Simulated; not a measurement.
The following input was run with an electronic-structure code.

```yaml
crystal:
  lattice:
    - [4.0953998892, 0.0, 0.0]
    - [-2.0476999446, 3.5467203427, 0.0]
    - [0.0, 0.0, 32.0]
  atoms:
    - { symbol: La, position: [0.0, 0.0, 0.5047010287] }
    - { symbol: S, position: [0.3333333333, 0.6666666667, 0.5494920579] }
    - { symbol: Cl, position: [0.3333333333, 0.6666666667, 0.4458069134] }
  periodic: [true, true, false]
basis:
  ecutwfc: 420
kpoints:
  mp_grid: { grid: [6, 6, 1] }
hamiltonian:
  xc: pbe
  dispersion: d3bj
scf:
  occupations: { method: gaussian, width: 0.02 }
output:
  forces: true
  stress: true
  eigenvalues: true
  write_density: true
  write_potential: true
  elf: true
  volumetric_format: npy
relax:
  adjacent_minimum: "off"
  f_tol: 0.005
  max_steps: 80
  cell: { stress_2d_tol: 0.02 }
```

Run as
```bash
dft run input.yaml --threads 2 --pin off --max-ram 5632MiB --backend cpu --events-out ev --progress --plain --runs-dir out
```

These are results of DFT PBE+D3(BJ), scalar-relativistic, plane waves, PAW, not measurements.

From the run's log, abridged:

```
Pseudopotentials: kind: paw
Pseudopotential: La, paw, valence charge 11, recommended cutoff 420 eV (normal)
Pseudopotential: S, paw, valence charge 6, recommended cutoff 420 eV (normal)
Pseudopotential: Cl, paw, valence charge 7, recommended cutoff 420 eV (normal)
Functional definition: PBE
Crystal: 3 atoms, lattice volume = 464.808 Å³
Basis set: ecut = 420 eV, 9035 PW (Γ), exchange–correlation on 60×60×432 points (8 copies of the dense FFT grid, shifted against one another)
Bands: 16, of which v1, the nominal top of the filled ones, is band 12 counted from 1 (11 counted from 0)
Symmetry: 6 space group operations
Space group: P3m1 (ITA 156), of the structure as read, at distance tolerance 7.7e-5 Å
k-points: 7 of 36 (time reversal used)
Initial density: superposition of atomic densities (neutral atoms: chi_scale 0, normalization atom), corrected by the library's trained network
Initial wavefunctions: pseudopotential atomic-orbital guess
Functional: x = pbe(κ = 0.804, μ = 0.21951497), c = pbe(β = 0.06672455)
SCF iter   1: F=—  HF=-8238.174669 eV  |F-HF|=—  |Δ(HF+E_count)|=         —  Δρ=1.20e-3  dr2=5.63e-3  ethr=1.77e-3  ⟨swp⟩=9.9  Hψ=836  notcnv=0
SCF iter   2: F=—  HF=-8238.178647 eV  |F-HF|=—  |Δ(HF+E_count)|=   3.98e-3  Δρ=6.38e-4  dr2=3.57e-3  ethr=2.34e-5  ⟨swp⟩=5.3  Hψ=383  notcnv=0
SCF iter   3: F=—  HF=-8238.180150 eV  |F-HF|=—  |Δ(HF+E_count)|=   1.50e-3  Δρ=5.30e-4  dr2=6.74e-3  ethr=1.49e-5  ⟨swp⟩=3.6  Hψ=246  notcnv=0
SCF iter   4: F=—  HF=-8238.179487 eV  |F-HF|=—  |Δ(HF+E_count)|=   6.63e-4  Δρ=1.69e-4  dr2=7.60e-5  ethr=1.49e-5  ⟨swp⟩=4.4  Hψ=288  notcnv=0
SCF iter   5: F=—  HF=-8238.179773 eV  |F-HF|=—  |Δ(HF+E_count)|=   2.86e-4  Δρ=5.13e-5  dr2=1.66e-5  ethr=3.17e-7  ⟨swp⟩=3.3  Hψ=273  notcnv=0
SCF iter   6: F=—  HF=-8238.179792 eV  |F-HF|=—  |Δ(HF+E_count)|=   1.88e-5  Δρ=1.29e-5  dr2=8.55e-7  ethr=6.90e-8  ⟨swp⟩=3.0  Hψ=218  notcnv=0
SCF iter   7: F=—  HF=-8238.179793 eV  |F-HF|=—  |Δ(HF+E_count)|=   5.67e-7  Δρ=5.45e-6  dr2=1.00e-7  ethr=3.56e-9  ⟨swp⟩=3.4  Hψ=241  notcnv=0
SCF iter   8: F=-8238.179793 eV  HF=-8238.179793 eV  |F-HF|=3.97e-8  |Δ(HF+E_count)|=   2.81e-7  Δρ=1.48e-6  dr2=1.08e-8  ethr=4.17e-10  ⟨swp⟩=16.7  Hψ=1236  notcnv=0
SCF 1 converged in 8 iterations: F = -8238.179793 eV  dr2 = 1.08e-8
relax step   1: F+E_penalty+E_count = -8238.17979300 eV  Δ(F+E_penalty+E_count) = +0.000e0 eV  max|allowed force component| = 1.470e-3 eV/Å  Δτ_max = 0.0000 Å  P = +0.004 N/m  Ω = 464.808 Å³  fix = [c, alpha, beta]  reactions: c +0.000 N/m  (8 SCF iters, dr2 threshold 1.00e-7 eV, accepted)
Initial density: handed on by an earlier stage of this run
Initial wavefunctions: pseudopotential atomic-orbital guess (no wavefunctions were taken with the density)
SCF iter   1: F=—  HF=-8238.179734 eV  |F-HF|=—  |Δ(HF+E_count)|=         —  Δρ=1.47e-6  dr2=9.71e-9  ethr=6.75e-8  ⟨swp⟩=7.0  Hψ=1405  notcnv=0
SCF iter   2: F=—  HF=-8238.179793 eV  |F-HF|=—  |Δ(HF+E_count)|=   5.93e-5  Δρ=7.90e-7  dr2=3.17e-9  ethr=4.05e-11  ⟨swp⟩=4.3  Hψ=347  notcnv=0
SCF iter   3: F=—  HF=-8238.179793 eV  |F-HF|=—  |Δ(HF+E_count)|=   1.21e-8  Δρ=5.57e-7  dr2=5.96e-9  ethr=1.32e-11  ⟨swp⟩=2.7  Hψ=210  notcnv=0
SCF iter   4: F=—  HF=-8238.179793 eV  |F-HF|=—  |Δ(HF+E_count)|=   2.95e-9  Δρ=2.53e-7  dr2=1.32e-9  ethr=1.32e-11  ⟨swp⟩=3.1  Hψ=229  notcnv=0
SCF iter   5: F=—  HF=-8238.179793 eV  |F-HF|=—  |Δ(HF+E_count)|=  6.09e-10  Δρ=8.38e-8  dr2=6.06e-11  ethr=5.50e-12  ⟨swp⟩=2.7  Hψ=181  notcnv=0
SCF iter   6: F=—  HF=-8238.179793 eV  |F-HF|=—  |Δ(HF+E_count)|=  4.73e-11  Δρ=3.40e-8  dr2=6.28e-12  ethr=1.00e-12  ⟨swp⟩=2.6  Hψ=170  notcnv=0
SCF iter   7: F=-8238.179793 eV  HF=-8238.179793 eV  |F-HF|=3.64e-11  |Δ(HF+E_count)|=  7.28e-11  Δρ=8.72e-9  dr2=8.26e-13  ethr=1.00e-12  ⟨swp⟩=12.3  Hψ=812  notcnv=0
SCF 2 converged in 7 iterations: F = -8238.179793 eV  dr2 = 8.26e-13
WARN: The output density's exchange-correlation potential varies sharply where the density is thin. Do not read a vacuum level from v_tot or v_xc, or from such a field of the output density. On a cell that repeats whose density bears no net charge and no dipole along the vacuum's axis use v_es (v_loc + v_h of the components); under efield.dipole_correction with no amplitude use v_es + v_field, which holds any external_charges[].barrier, or the levels of the report's work_function block, which leave it out; under a non-zero efield.amplitude the vacuum is tilted and has no level; on a cell that repeats and bears such a dipole with no correction it is tilted too, and efield.dipole_correction wi ...
SCF converged after 7 iterations
Free energy (F): -8238.179793 eV
Harris-Foulkes:  -8238.179793 eV  (|F-HF|=3.64e-11)
Internal energy: -8238.179793 eV  (E = F + TS)
E sigma→0 (E₀):  -8238.179793 eV
Fermi energy:    -5.791627 eV
--- Per-component energies (eV) ---
  E_band       = -388.550944
  E_kinetic    = 459.757977
  E_local      = -23867.331839  (includes V_loc(G=0)·N_el)
  E_nonlocal   = 153.243678
  E_hartree    = 11644.581135
  E_xc         = -343.867567
  E_vxc        = -357.228046  (∫ρ·V_xc dr)
  E_paw        = -6676.631031  (= ΣΔE_a)
  E_vpaw       = -66.155130  (= ΣTr[D̂ρ^β])
  E_aug_tail   = 0.000092  (compensation charges beyond the density's cutoff)
  E_ewald      = 10392.604313
  E_disp       = -0.536551  (pairwise vdW)
  E_smearing   =  0.000000  (= −TS)
--- Forces (eV/Å), atoms counted from 1 ---
  atom   1  La     0.00000000     0.00000000    -0.00118387
  atom   2  S      0.00000000     0.00000000    -0.00032405
  atom   3  Cl     0.00000000     0.00000000     0.00150760
--- 2D stress c σ (N/m, compression-positive) ---
        0.003561       0.000000       0.000000
        0.000000       0.003561       0.000000
        0.000000       0.000000       0.000000
  P = ½ c Tr σ = 0.0036 N/m
--- Band table (eV; the first three rows of 7) ---
  k-point 0: bands = ["-38.3134", "-22.5413", "-21.8516", "-21.8516", "-20.7637", "-16.9251", "-9.8911", "-9.1614", "-9.1614", "-7.8867", "-7.8867", "-7.5908", "-4.3256", "-3.5502", "-3.5502", "-3.5172"]
  k-point 1: bands = ["-38.2994", "-22.4501", "-22.1500", "-21.8894", "-20.6663", "-16.8808", "-9.8042", "-9.3846", "-9.1807", "-8.0971", "-7.8176", "-7.4045", "-4.2483", "-3.6130", "-3.5842", "-3.5406"]
  k-point 2: bands = ["-38.2713", "-22.6367", "-22.1928", "-21.9632", "-20.6532", "-16.8111", "-9.8687", "-9.5999", "-9.2694", "-8.1640", "-7.6331", "-7.2364", "-4.4074", "-3.6968", "-3.5985", "-3.5393"]
--- Relaxed structure (1 steps of the walk, 1 accepted, 1 SCFs on fresh bases) ---
  F+E_penalty+E_count = -8238.17979300 eV   max|allowed force component| = 1.508e-3 eV/Å   (the final SCF, on the basis selected at the relaxed cell)
  cell:  # Å, volume = 464.8076 Å³
    - [4.09539988, 0.0, 0.0]
    - [-2.04769994, 3.54672034, 0.0]
    - [0.0, 0.0, 32.0]
  atoms:
    - { symbol: La, position: [0.0, 0.0, 0.5047010287] }
    - { symbol: S, position: [0.33333333, 0.66666666, 0.5494920579] }
    - { symbol: Cl, position: [0.33333333, 0.66666666, 0.4458069134] }
```

The relaxation met its thresholds.

It took 8.3 s on 2 threads of Arm Neoverse V1, on a shared host, peak memory 0.57 GiB.

Spin-orbit coupling is left out, which matters for the bands of heavy elements. Empty f levels come out too low without a Hubbard U and can form the conduction band's edge or flat bands above it. The sheet is a generated trial structure of the 1H type, which may not exist.
